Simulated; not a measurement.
## Two states of NiCl₂

```
CELL_PARAMETERS angstrom
5.58017 0.00000 0.00000
0.00000 5.58017 0.00000
0.00000 0.00000 3.66813
ATOMIC_POSITIONS crystal
Ni 0.00000 0.00000 0.00000
Ni 0.50000 0.50000 0.50000
Cl 0.30400 0.30400 0.00000
Cl 0.69600 0.69600 0.00000
Cl 0.80400 0.19600 0.50000
Cl 0.19600 0.80400 0.50000
```

Single point with PBE. Cutoff 420 eV, PAW datasets, 4×4×6 Γ-centred k mesh, fermi-dirac filling (width 0.1 eV).

State A: Ni1 up, Ni2 down (collinear spin). State B: Ni1 up, Ni2 up (collinear spin).

Which state is lower, and how do they differ?

State A is lower by 51.6 meV an atom at zero smearing; in free energy at this smearing B lies +47.1 meV an atom from A.

```csv
state,free energy (meV/atom),largest moment in a small sphere (μB),net moment (μB/cell),gap on mesh (eV),pressure (GPa),largest force (eV/Å)
A,0.0,1.35,0.00,0.51,-0.1,0.02
B,47.1,1.46,3.78,metal,0.9,0.01
```

Origin: a known structure type with other elements, at an estimated volume, so it need not be a known compound. Caveats: gaps of Fe, Co and Ni magnets come out low on these datasets; semilocal functionals often miss the gap of such magnets.

Timing: of two timed runs behind this (inputs of 6 atoms), the shorter took 41 s of wall time and the longer 47 s, on one thread (processor not recorded). The program was a development build.
